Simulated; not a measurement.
**SnPb: modes against the lattice constant**

All numbers below come from an electronic-structure code, DFT LDA, scalar-relativistic, plane waves, PAW. Plane waves to 420 eV; Γ-centred k mesh 12×12×12; Fermi-Dirac smearing of 0.15 eV. No spin polarisation. Phonons by linear response, acoustic sum rule imposed.

The cell is fixed (symmetry leaves no force on the atoms) and stands under -2.0 GPa:
```cif
data_structure
_symmetry_space_group_name_H-M 'Fm-3m'
_symmetry_Int_Tables_number 225
_cell_length_a 6.2566
_cell_length_b 6.2566
_cell_length_c 6.2566
_cell_angle_alpha 90.000
_cell_angle_beta 90.000
_cell_angle_gamma 90.000
_cell_volume 244.91
loop_
_atom_site_label
_atom_site_type_symbol
_atom_site_symmetry_multiplicity
_atom_site_Wyckoff_symbol
_atom_site_fract_x
_atom_site_fract_y
_atom_site_fract_z
_atom_site_occupancy
Sn1 Sn 4 a 0.00000 0.00000 0.00000 1
Pb1 Pb 4 b 0.50000 0.00000 0.00000 1
```

The cell is the ideal cubic rocksalt prototype; whether it is the stable structure of this composition wasn't checked. In a metal, frequencies and elastic constants depend on the k mesh and the smearing, soft modes and shear constants most. Spin–orbit coupling is left out, which can shift energies with elements as heavy as these.

Task: How do the optical zone-centre modes (counted from the lowest optical one, degenerate ones once; i marks imaginary ones) of this metal change over a = 5.899, 6.047, 6.156 and 6.257 Å?

Result:
| a (Å) | 5.899 | 6.047 | 6.156 | 6.257 |
| --- | --- | --- | --- | --- |
| pressure (GPa) | 9.3 | 3.4 | 0.2 | -2.0 |
| mode 1 (cm⁻¹) | 139 | 121 | 109 | 98 |

Cost: 4 runs of about 4.4 core-minutes in all, on Arm Neoverse V2, Arm Neoverse N1 (shared hosts).